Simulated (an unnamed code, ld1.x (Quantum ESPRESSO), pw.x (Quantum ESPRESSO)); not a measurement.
# From atom to crystal: RRKJ potential for niobium (Nb)

| Property | Result |
| --- | --- |
| Element | niobium (Nb) |
| Generator | ld1.x (Quantum ESPRESSO) 7.5 |
| Type | norm-conserving RRKJ (Kleinman–Bylander form) |
| Functional | PBEsol |
| Relativity | scalar-relativistic |
| Frozen core | [Kr] |
| Valence charge | 5 |
| Reference configuration | 4d4 5s0.5 5p0.5 |
| Partial waves | 5p (bound): rc 4.20 bohr; 4d (bound): rc 2.55 bohr; 5s (bound): rc 2.60 bohr |
| Local potential | the s channel |
| Core correction | none |
| rho0 | 0.001 |

Crystal test: fcc Nb in pw.x 7.5, no spin, 14³ k-points, Fermi–Dirac smearing 0.01 Ry, cutoffs 40/160 Ry. The lattice is a test structure that the element need not adopt, and mesh and smearing are coarse.

pw.x input:

```
&control
  calculation='scf', prefix='x', pseudo_dir='./', outdir='./tmp', tstress=.true., disk_io='low'
/
&system
  ibrav=0, nat=1, ntyp=1, ecutwfc=40, ecutrho=160, nbnd=9,
  occupations='smearing', smearing='fd', degauss=0.01
/
&electrons
  conv_thr=1e-09, mixing_beta=0.4, electron_maxstep=70
/
ATOMIC_SPECIES
Nb 1.0 Nb.UPF
CELL_PARAMETERS angstrom
  0.00000000 2.08500275 2.08500275
  2.08500275 0.00000000 2.08500275
  2.08500275 2.08500275 0.00000000
ATOMIC_POSITIONS crystal
Nb 0.0000 0.0000 0.0000
K_POINTS automatic
14 14 14 0 0 0
```

```bash
pw.x < Nb.scf.in > Nb.scf.out
```

Problem. How does the run end?

Solution. It converges; the pressure is 10.51 GPa against 0.22 GPa from all-electron LAPW. The largest radius (4.20 bohr) exceeds half the bond length (2.79 bohr), so the spheres overlap, which is one possible source of error among others. This is a poor potential for the solid. The log shows:

```
     number of Kohn-Sham states=            9
     kinetic-energy cutoff     =      40.0000  Ry
     charge density cutoff     =     160.0000  Ry
     scf convergence threshold =      1.0E-09
     Exchange-correlation= PBESOL
     number of k points=   104  Fermi-Dirac smearing, width (Ry)=  0.0100
     iteration #  1     ecut=    40.00 Ry     beta= 0.40
     total energy              =     -10.27869591 Ry
     estimated scf accuracy    <       0.10201992 Ry
     iteration #  2     ecut=    40.00 Ry     beta= 0.40
     total energy              =     -10.27200015 Ry
     estimated scf accuracy    <       0.02091463 Ry
     iteration #  3     ecut=    40.00 Ry     beta= 0.40
     total energy              =     -10.27457702 Ry
     estimated scf accuracy    <       0.00009392 Ry
     iteration #  4     ecut=    40.00 Ry     beta= 0.40
     total energy              =     -10.27459693 Ry
     estimated scf accuracy    <       0.00003344 Ry
     iteration #  5     ecut=    40.00 Ry     beta= 0.40
     total energy              =     -10.27460178 Ry
     estimated scf accuracy    <       0.00000199 Ry
     iteration #  6     ecut=    40.00 Ry     beta= 0.40
     total energy              =     -10.27460182 Ry
     estimated scf accuracy    <       0.00000019 Ry
     iteration #  7     ecut=    40.00 Ry     beta= 0.40
     total energy              =     -10.27460185 Ry
     estimated scf accuracy    <       0.00000003 Ry
     iteration #  8     ecut=    40.00 Ry     beta= 0.40
     the Fermi energy is    11.4788 ev
!    total energy              =     -10.27460185 Ry
     estimated scf accuracy    <          2.6E-10 Ry
     smearing contrib. (-TS)   =      -0.00668099 Ry
     The total energy is F=E-TS. E is the sum of the following terms:
     one-electron contribution =       7.24714685 Ry
     hartree contribution      =       0.11713753 Ry
     xc contribution           =      -3.08663369 Ry
     ewald contribution        =     -14.54557154 Ry
     convergence has been achieved in   8 iterations
          total   stress  (Ry/bohr**3)                   (kbar)     P=      105.07
```

One of the runs behind this needed 3.1 s of wall time on one thread of Arm Neoverse V1. The host was shared, so the time is rough.
